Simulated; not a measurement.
Theory: DFT PBE, scalar-relativistic, plane waves, PAW. All cells share a 420 eV cutoff and Γ-centred k meshes spaced at most about 0.3 Å⁻¹ (about 0.25 or finer for metals, 2π included). No spin polarisation.

Each guess is relaxed in cell and atoms at zero pressure, on a coarse mesh first where it starts far from rest and then on a converged one. The steps can't lower the symmetry of the start, but it can rise. Energies are static (0 K, no zero-point motion).

Two unrelaxed guesses for Y₃AlN₄:

A.

```yaml
crystal:
  lattice:
    - [5.03982, 0.00000, 0.00000]
    - [0.00000, 5.03982, 0.00000]
    - [0.00000, 0.00000, 5.03982]
  atoms:
    - { symbol: Y, position: [0.50000, 0.00000, 0.50000] }
    - { symbol: Y, position: [0.50000, 0.50000, 0.00000] }
    - { symbol: Y, position: [0.00000, 0.50000, 0.50000] }
    - { symbol: Al, position: [0.00000, 0.00000, 0.00000] }
    - { symbol: N, position: [0.00000, 0.50000, 0.00000] }
    - { symbol: N, position: [0.50000, 0.50000, 0.50000] }
    - { symbol: N, position: [0.00000, 0.00000, 0.50000] }
    - { symbol: N, position: [0.50000, 0.00000, 0.00000] }
```

B.

```yaml
crystal:
  lattice:
    - [3.56369, 0.00000, 0.00000]
    - [0.00000, 3.56369, 0.00000]
    - [0.00000, 0.00000, 10.07964]
  atoms:
    - { symbol: Y, position: [0.50000, 0.50000, 0.25000] }
    - { symbol: Y, position: [0.00000, 0.00000, 0.50000] }
    - { symbol: Y, position: [0.50000, 0.50000, 0.75000] }
    - { symbol: Al, position: [0.00000, 0.00000, 0.00000] }
    - { symbol: N, position: [0.00000, 0.00000, 0.25000] }
    - { symbol: N, position: [0.50000, 0.50000, 0.50000] }
    - { symbol: N, position: [0.00000, 0.00000, 0.75000] }
    - { symbol: N, position: [0.50000, 0.50000, 0.00000] }
```

Task: Where do they end, and which end is lower?

Result: B ends lower, by 60 meV/atom. A: Pm-3m at 16.0 Å³/atom → Pm-3m at 13.7 Å³/atom; B: P4/mmm at 16.0 Å³/atom → P4/mmm at 13.6 Å³/atom. Counting N atoms around Al and Y (those within 1.25 times the shortest such distance or 1.15 times the sum of covalent radii, 1.27 where that leaves under three; a plus sign parts nearer from farther groups; the shortest distance is added where it exceeds 1.18 times the sum of covalent radii; a slash parts the counts of unlike sites), the end of A has Y 6, Al 6 from 2.4 Å and the end of B has Y 1+5/6, Al 2+4. End of A. Conventional cell: a = 4.780 Å. Y has 6 N at 2.39 Å, 4 Al at 3.38 Å and 8 Y at 3.38 Å; Al is surrounded by 6 N at 2.39 Å and 12 Y at 3.38 Å; N on a site of symmetry 4/mmm has 2 Al at 2.39 Å and 4 Y at 2.39 Å; 1 more site not described. End of B. Conventional cell: a = 3.407 Å, c = 9.365 Å. Y on a site of symmetry 4mm has 1 N at 2.19 Å, 5 N at 2.41–2.49 Å and 4 Al at 3.25 Å; Al is surrounded by 2 N at 2.11 Å, 4 N at 2.41 Å and 8 Y at 3.25 Å; N on a site of symmetry 4mm is surrounded by 1 Al at 2.11 Å, 4 Y at 2.41 Å and 1 Y at 2.57 Å; 3 more sites not described.

Ends held by symmetry can be saddle points. Neither end is the lowest form computed: that has Y and Al ordered on rock salt sites, space group Pm (No. 6) and lies 51 meV/atom below the better end. Some structure types and database cells were kept out of the candidates from the start, so a known form may be missing.
